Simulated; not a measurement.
## PtBr: reading a single point

```
CELL_PARAMETERS angstrom
4.23452 -0.00063 -0.00312
-0.00063 4.22619 0.00465
-0.00881 0.01314 11.95580
ATOMIC_POSITIONS crystal
Br 0.24363 0.24287 0.17101
Br 0.21272 0.24320 0.66343
Br 0.77708 0.72176 0.34449
Br 0.77120 0.76812 0.83542
Pt 0.01074 0.98276 0.01397
Pt 0.51352 0.01618 0.48641
Pt 0.49813 0.50177 0.99658
Pt 0.01018 0.44938 0.49814
```

Level: PBE, no spin polarisation; 420 eV; 4×4×2 (shifted by 0, 0.5, 0.5 steps) mesh; fermi-dirac occupations (width 0.1 eV); the program, fixed geometry.

(1) What does the stress say?

(2) Is there a gap?

(3) Is it stable against the elements?

(4) Where is the largest force?

(5) Which element gives electrons and which takes them?

Origin: a cell with some sites substituted, so it need not be a known compound. Caveats: many states at the Fermi level without spin polarisation, so a magnetic state may lie lower; the k mesh is coarse if the cell is a metal.

Answers

(1) The pressure is -4.3 GPa (compression positive), so with the atoms held at these fractions the cell would first shrink; the forces are large, so a full relaxation may end otherwise. The principal stresses -7.8, -5.8, 0.7 GPa differ, so its shape would change too.

(2) It is a metal, with about 5.2 states/eV a cell as the mean within 0.25 eV of the Fermi level, mostly Pt d (69 %) and Br p (23 %).

(3) 0.19 eV an atom against the elements' usual phases (free molecules for gases, crystals otherwise, with no correction for O₂ or N₂), so at this geometry it isn't bound against them. Relaxing would lower it.

(4) The largest is on Pt6: 1.41 eV/Å, components (-0.48, -0.25, 1.30). It makes 136° with the line to a nearest neighbour, Br3 at 2.39 Å, pointing away from it.

(5) Bader charges in e: Pt +0.14, Br -0.15 to -0.11. In the mean Pt gives up most and Br takes most.

The run behind this (8 atoms in its input) needed 43 s on 2 threads (processor not recorded). The program was a development build.
